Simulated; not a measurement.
# BeS: computed properties

Method: DFT PBE, scalar-relativistic, plane waves, PAW.

Plane waves to 420 eV, a k mesh through Γ of 6×6×6 on the computed 8-atom cell and Gaussian smearing (0.02 eV); no spin polarisation.

The structure is relaxed at this level of theory with its symmetry kept, and needn't be the ground state of this composition.

```yaml
crystal:
  lattice:
    - [-3.37458, 3.37458, 2.83877]
    - [3.37458, -3.37458, 2.83877]
    - [3.37458, 3.37458, -2.83877]
  atoms:
    - { symbol: Be, position: [0.54578, 0.04578, 0.22232] }
    - { symbol: Be, position: [0.82346, 0.32346, 0.77768] }
    - { symbol: Be, position: [0.04578, 0.82346, 0.50000] }
    - { symbol: Be, position: [0.32346, 0.54578, 0.50000] }
    - { symbol: S, position: [0.65755, 0.47321, 0.50000] }
    - { symbol: S, position: [0.97321, 0.15755, 0.50000] }
    - { symbol: S, position: [0.15755, 0.65755, 0.18434] }
    - { symbol: S, position: [0.47321, 0.97321, 0.81566] }
```

```json
{"Space group": "I4cm (No. 108)", "Volume per atom": "16.16 Å³", "Formation energy from the elements' standard states (uncorrected)": "-0.976 eV/atom", "Kohn–Sham band gap": "4.05 eV", "Orbital (Löwdin) character of the top 1 eV of the valence band": "S 3p 93 %, unprojected 6 %", "Bader charge by site (e)": "Be (4 in the cell) 1.63, S (4 in the cell) -1.63"}
```

Another cell of BeS relaxed alike, in P6_3mc, lies 88 meV/atom lower, so this cell isn't the stable form at this level.

The cell was found from a structure generator's guess, not taken from experiment. Kohn–Sham gaps at this level usually fall short of measured ones.

Wall times, where recorded: PBE cell relaxation (2 runs, 4 to 8 atoms), 12 to 46 s each; PBE single point (8 atoms), 3 min. They ran on one thread of Arm Neoverse V1. Launch command of the longest: `dft run input.yaml --threads 1 --pin off --max-ram 2560MiB --backend cpu --events-out ev --progress --plain --runs-dir out`. This isn't a like-for-like benchmark. The hosts were shared, so the times are rough. The program was a development build.
